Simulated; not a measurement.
A single-point calculation of an ordered 8-atom cell of Al3InAs4 on the zincblende lattice (P-4m2) with a PAW code, at the level HSE06. The geometry is the r2SCAN minimum.

Input (YAML):
```yaml
crystal:
  lattice:
    - [4.0869934567, 0.0, 0.0]
    - [0.0, 4.0869934567, 0.0]
    - [0.0, 0.0, 11.5714564988]
  atoms:
    - { symbol: Al, position: [0.0, 0.0, 0.7588553666] }
    - { symbol: As, position: [0.0, 0.5, 0.879459392] }
    - { symbol: Al, position: [0.5, 0.5, 0.0] }
    - { symbol: As, position: [0.5, 0.0, 0.120540608] }
    - { symbol: Al, position: [0.0, 0.0, 0.2411446334] }
    - { symbol: As, position: [0.0, 0.5, 0.3596158853] }
    - { symbol: In, position: [0.5, 0.5, 0.5] }
    - { symbol: As, position: [0.5, 0.0, 0.6403841147] }
kpoints:
  mp_grid: { grid: [4, 4, 2] }
  band_path:
    path:
      - [0.0, 0.0, 0.0]
      - [0.0, 0.5, 0.0]
      - [0.5, 0.5, 0.0]
      - [0.0, 0.0, 0.5]
      - [0.0, 0.5, 0.5]
      - [0.5, 0.5, 0.5]
    npoints: 1
hamiltonian:
  xc: hse06
scf:
  occupations: { method: fixed }
  n_extra_bands: 6
output:
  forces: true
  stress: true
  eigenvalues: true
```

Command: `dft run input.yaml --threads 4 --pin off --max-ram 6451MiB --backend cpu --events-out ev --progress --plain --runs-dir out`.

Problem. It ran on 4 threads of Arm Neoverse V1, on a shared host, load about 1.0 per core. About how long did it take, and what peak of host memory did it reach?

Solution. About 2.1 min, with a peak of 2.8 GiB.

The log, with set-up remarks and timings taken out:
```
scf.n_extra_bands = 6 over 41 filled bands (N_el = 82.0): the run solves 47 bands
Pseudopotential: Al, paw, valence charge 3, recommended cutoff 420 eV (normal)
Pseudopotential: As, paw, valence charge 15, recommended cutoff 420 eV (normal)
Pseudopotential: In, paw, valence charge 13, recommended cutoff 420 eV (normal)
Functional definition: HSE06
Crystal: 8 atoms, lattice volume = 193.284 Å³
Basis set: ecut = 420 eV, 3791 PW (Γ)
Symmetry: 8 space group operations
Space group: P-4m2 (ITA 115)
k-points: 12 of 32
[warm-up without exact exchange]
SCF iter   1: HF=-26638.014931 eV  Δρ=1.49e-3  dr2=7.23e-3
SCF iter   2: HF=-26638.014230 eV  Δρ=5.35e-4  dr2=1.08e-3
SCF iter   3: HF=-26638.014428 eV  Δρ=3.20e-4  dr2=1.74e-3
SCF iter   4: HF=-26638.014206 eV  Δρ=2.00e-4  dr2=2.33e-4
SCF iter   5: HF=-26638.014210 eV  Δρ=6.56e-5  dr2=1.15e-5
SCF 1 stopped early in 5 iterations: F = -26638.014209 eV  dr2 = 1.15e-5
[exact exchange on]
Exchange kernel: α = 0.2500, screened, ω = 0.2079 Å⁻¹, Wigner–Seitz truncation, v(0) = 1039.9590 eV·Å³, q-mesh 4×4×2
SCF iter   1: HF=-26648.436615 eV  Δρ=4.78e-3  dr2=2.69e-2
SCF iter   2: HF=-26648.405509 eV  Δρ=2.06e-3  dr2=5.96e-3
SCF iter   3: HF=-26648.404755 eV  Δρ=8.90e-4  dr2=2.39e-3
SCF iter   4: HF=-26648.426141 eV  Δρ=6.61e-4  dr2=9.32e-4
SCF iter   5: HF=-26648.426235 eV  Δρ=2.57e-4  dr2=1.88e-3
SCF iter   6: HF=-26648.425860 eV  Δρ=5.94e-5  dr2=5.22e-5
SCF iter   7: HF=-26648.426254 eV  Δρ=8.86e-5  dr2=1.36e-5
SCF iter   8: HF=-26648.426250 eV  Δρ=1.32e-5  dr2=1.09e-6
SCF 2 stopped early in 8 iterations: F = -26648.426250 eV  dr2 = 1.09e-6
hybrid outer 1: dexx = +2.526e-2 eV, tail = 1.48e-4 eV
SCF iter   1: HF=-26648.427049 eV  Δρ=4.26e-5  dr2=2.10e-6
SCF iter   2: HF=-26648.427053 eV  Δρ=1.51e-5  dr2=5.58e-7
SCF iter   3: HF=-26648.427052 eV  Δρ=6.40e-6  dr2=2.36e-7
SCF iter   4: HF=-26648.427054 eV  Δρ=6.00e-6  dr2=6.42e-8
SCF iter   5: HF=-26648.427054 eV  Δρ=1.37e-6  dr2=9.12e-9
SCF iter   6: HF=-26648.427054 eV  Δρ=9.34e-7  dr2=1.71e-9
SCF 3 converged in 6 iterations: F = -26648.427054 eV  dr2 = 1.71e-9
hybrid outer 2: dexx = +2.090e-6 eV, tail = 6.99e-8 eV, Δε = 1.69e-3 eV, ΔF = 2.34e-3 eV/Å
NSCF: frozen V_eff on 6 k-points
hybrid SCF converged: 2 outer / 14 inner (+5 warm-up)
Free energy (F): -26648.427054 eV
Fermi energy:    6.320509 eV
--- Forces (eV/Å), atoms counted from 1 ---
  atom   1  Al      0.00000      0.00000      0.00632
  atom   2  As      0.00000      0.00000    -0.00361
  atom   3  Al      0.00000      0.00000      0.00000
  atom   4  As      0.00000      0.00000      0.00361
  atom   5  Al      0.00000      0.00000    -0.00632
  atom   6  As      0.00000      0.00000      0.01702
  atom   7  In      0.00000      0.00000      0.00000
  atom   8  As      0.00000      0.00000    -0.01702
--- Stress (GPa, compression-positive) ---
        0.387821       0.000000       0.000000
        0.000000       0.387821       0.000000
        0.000000       0.000000      -0.237628
  P = ⅓ Tr σ = 0.1793 GPa (1.793 kbar)
```

bands.tsv, columns around the gap (it counts bands from 0):
```tsv
# k_distance	band_36	band_37	band_38	band_39	band_40	band_41	band_42	band_43	band_44
# fermi_ev = 6.320509
# [0, 0, 0] at k_distance = 0.000000
# [0, 0.5, 0] at k_distance = 0.768681
# [0.5, 0.5, 0] at k_distance = 1.537361
# [0, 0, 0.5] at k_distance = 2.657830
# [0, 0.5, 0.5] at k_distance = 3.426510
# [0.5, 0.5, 0.5] at k_distance = 4.195191
# levels_relative_to = fermi_ev
0.000	-1.359	-1.359	-0.157	0.000	0.000	2.063	2.081	2.744	3.060
0.769	-1.275	-1.237	-1.022	-0.952	-0.454	2.330	2.540	3.731	4.046
1.537	-3.078	-2.537	-2.427	-2.427	-2.331	2.040	2.040	2.497	3.144
2.658	-1.508	-0.784	-0.784	-0.352	-0.352	2.138	2.513	3.024	3.409
3.427	-1.956	-1.282	-1.273	-1.249	-0.458	3.309	3.318	3.401	3.434
4.195	-2.836	-2.836	-2.802	-2.734	-2.734	3.052	3.052	3.183	3.183
```
In order the rows are Γ, X, M, Z, R, A.

With HSE06 the valence top lies at Γ and the conduction bottom at M, 2.04 eV higher; the smallest vertical gap, at Γ, is 2.06 eV. A second conduction valley, at Γ, lies only 23 meV higher, so their order isn't settled. Edges are sought over the mesh and the listed points. The mean stress, +0.2 GPa, is small, and the program warns that its thresholds are loose for a hybrid's stress.

Simulation only: spin-unpolarised, and no claim that this is the phase found in nature.

Spin-orbit coupling is left out, which matters wherever the heavy atoms make up the band edges.

The meshes of the hybrids are coarse, so their gaps aren't converged to the digits shown.
